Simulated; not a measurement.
**ZnCd₂S₃: stable or not**

The cell was found from a structure generator's guess, not taken from experiment.

All numbers below come from DFT PBE, scalar-relativistic, plane waves, PAW. Plane waves to 420 eV, a 6×6×4 mesh through Γ for the 12-atom cell and 0.02 eV Gaussian smearing; no spin polarisation.

```cif
data_structure
_symmetry_space_group_name_H-M 'Cmc2_1'
_symmetry_Int_Tables_number 36
_cell_length_a 12.2363
_cell_length_b 7.0661
_cell_length_c 6.6325
_cell_angle_alpha 90.000
_cell_angle_beta 90.000
_cell_angle_gamma 90.000
_cell_volume 573.47
loop_
_atom_site_label
_atom_site_type_symbol
_atom_site_symmetry_multiplicity
_atom_site_Wyckoff_symbol
_atom_site_fract_x
_atom_site_fract_y
_atom_site_fract_z
_atom_site_occupancy
Zn1 Zn 4 a 0.50000 0.66024 0.00356 1
Cd1 Cd 8 b 0.66327 0.17003 0.00414 1
S1 S 8 b 0.65697 0.17672 0.39094 1
S2 S 4 a 0.50000 0.64641 0.36128 1
```

The zero of energy is the elements' standard structures at the same level; no fitted shifts are applied.

Question: These tests were run: energy against the elements; random kick, then relaxation without symmetry; phonons at Γ. What do they show?

Answer:

```
                                         test                       result
                  energy against the elements               −0.709 eV/atom
random kick, then relaxation without symmetry                      returns
                                 phonons at Γ  lowest optical mode 49 cm⁻¹
```

It fails none of these tests. Other phases of the system weren't compared here, so this isn't yet thermodynamic stability. Phonons away from Γ weren't computed.

The reference form of S is held partly by dispersion forces, which this level lacks. The kick test ran on a coarse mesh. The run for the phonons used a 6×6×4 k mesh.

Wall time of the runs, where recorded: PBE single point (12 atoms), 9.5 s; PBE cell relaxation (2 runs, 12 atoms), 66 s to 2.5 min each; PBE phonon run, 47 min. They ran on 4 threads of Intel Xeon at 2.5 GHz (Skylake/Cascade Lake). Launch command: `dft run input.yaml --threads 4 --pin off --max-ram 8192MiB --backend cpu --events-out ev --progress --plain --runs-dir out`. Each time covers all that its run computed. The hosts were shared, so the times are rough. The program was a development build.
